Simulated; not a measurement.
An input:

```yaml
crystal:
  lattice:
    - [-3.0044417596, 3.0050237439, 1.2392674271]
    - [3.0050237439, -3.0044417596, 1.2392674271]
    - [1.5537054341, 1.5537054341, -1.2382015218]
  atoms:
    - { symbol: Ni, position: [2.95281e-05, 0.9999704719, 0.0] }
    - { symbol: Ni, position: [0.7499704719, 0.2500295281, 0.5] }
hamiltonian:
  xc: blyp
  pseudopotentials:
    kind: paw
    paw:
      Ni: "pseudopotentials/Ni.paw"
basis:
  ecutwfc: 420
  fft_grid_basis: typed
kpoints:
  mp_grid: { grid: [24, 24, 23], shift: [0, 0, 0] }
magnetization:
  spin_polarized: false
scf:
  occupations: { method: fermi_dirac, width: 0.1 }
```

Terminal output

```
Engine: dft, aarch64-unknown-linux-gnu
Pseudopotentials: kind: paw
Pseudopotential: Ni, paw, valence charge 18, recommended cutoff 420 eV (normal) 
Functional definition: BLYP
  parameter beta = 0.0042
  parameter a = 0.04918
  parameter b = 0.132
  parameter c = 0.2533
  parameter d = 0.349
  exchange = b88_x(beta = beta)
  correlation = lyp_c(a = a, b = b, c = c, d = d)
Crystal: 2 atoms, lattice volume = 23.146 Å³
Basis set: ecut = 420 eV, 445 PW (Γ), exchange–correlation on 60×60×36 points (8 copies of the dense FFT grid, shifted against one another)
Bands: 22, of which v1, the nominal top of the filled ones, is band 18 counted from 1 (17 counted from 0)
Symmetry: 4 space group operations
Space group: C2/c (ITA 15), of the structure as read, at distance tolerance 2.8e-5 Å
k-points: 3457 of 13248
Non-local potential: Ni, projectors of the file, l = 0: 3, l = 1: 2, l = 2: 3, l = 3: 1
PAW form: soft (Blöchl's): semilocal exchange-correlation on the pseudo side does not see the compensation charge
PAW frozen core: Ni, regenerated for the run's functional, and the local potential with it (the file was generated under x = pbe(κ = 0.804, μ = 0.2195149727645171), c = pbe(β = 0.06672455060314922))
PAW one-centre angular grid: Ni, 590 points (default); XC on 64 Gauss nodes
Initial density: superposition of atomic densities (neutral atoms: chi_scale 0, normalization atom), corrected by the library's trained network
Initial wavefunctions: pseudopotential atomic-orbital guess
Functional: x = b88, c = lyp
SCF iter   1: F=—  HF=-11696.441664 eV  |F-HF|=—  |Δ(HF+E_count)|=         —  Δρ=2.85e-2  dr2=1.28e-1  ethr=1.77e-3  ⟨swp⟩=4.4  Hψ=276213  notcnv=0
SCF iter   2: F=—  HF=-11696.428483 eV  |F-HF|=—  |Δ(HF+E_count)|=   1.32e-2  Δρ=1.53e-2  dr2=4.13e-2  ethr=3.55e-4  ⟨swp⟩=2.0  Hψ=114524  notcnv=0
SCF iter   3: F=—  HF=-11696.422220 eV  |F-HF|=—  |Δ(HF+E_count)|=   6.26e-3  Δρ=3.05e-3  dr2=1.19e-3  ethr=1.15e-4  ⟨swp⟩=1.1  Hψ=76500  notcnv=0
SCF iter   4: F=—  HF=-11696.422013 eV  |F-HF|=—  |Δ(HF+E_count)|=   2.08e-4  Δρ=5.90e-4  dr2=1.63e-5  ethr=3.31e-6  ⟨swp⟩=2.4  Hψ=122920  notcnv=0
SCF iter   5: F=—  HF=-11696.422032 eV  |F-HF|=—  |Δ(HF+E_count)|=   1.90e-5  Δρ=3.95e-4  dr2=7.34e-6  ethr=4.54e-8  ⟨swp⟩=2.0  Hψ=127737  notcnv=0
SCF iter   6: F=—  HF=-11696.422031 eV  |F-HF|=—  |Δ(HF+E_count)|=   4.77e-7  Δρ=2.94e-5  dr2=4.88e-8  ethr=2.78e-10  ⟨swp⟩=2.6  Hψ=252888  notcnv=0
SCF iter   7: F=-11696.422031 eV  HF=-11696.422031 eV  |F-HF|=7.49e-10  |Δ(HF+E_count)|=   4.85e-8  Δρ=1.16e-5  dr2=9.86e-9  ethr=1.36e-10  ⟨swp⟩=2.9  Hψ=159973  notcnv=0
SCF 1 converged in 7 iterations: F = -11696.422031 eV  dr2 = 9.86e-9
SCF converged after 7 iterations
Free energy (F): -11696.422031 eV
Harris-Foulkes:  -11696.422031 eV  (|F-HF|=7.49e-10)
Internal energy: -11696.247005 eV  (E = F + TS)
E sigma→0 (E₀):  -11696.334518 eV
Entropy (-TS):   -0.175026 eV (-87.513 meV/atom)
Fermi energy:    17.074069 eV
--- Per-component energies (eV) ---
  E_band       = -593.224980
  E_kinetic    = 565.628822
  E_local      = -7098.293463  (includes V_loc(G=0)·N_el)
  E_nonlocal   = 1265.549504
  E_hartree    = 2970.485349
  E_xc         = -165.545977
  E_vxc        = -212.990091  (∫ρ·V_xc dr)
  E_paw        = -3284.468672  (= ΣΔE_a)
  E_vpaw       = -1054.085837  (= ΣTr[D̂ρ^β])
  E_aug_tail   = 0.001023  (compensation charges beyond the density's cutoff)
  E_ewald      = -5949.611265
  E_core_change = 0.007674  (= ΣΔE_core)
  E_smearing   = -0.175026  (= −TS)
  E_closure    = 0.000000  (closes the sum)
  Σ components = -11696.422031   (vs F -11696.422031, Δ=0.00e0)
```

Timing: the run behind this (2 atoms in its input) needed 38 s of wall time on 2 threads (processor not recorded). The program was a development build.
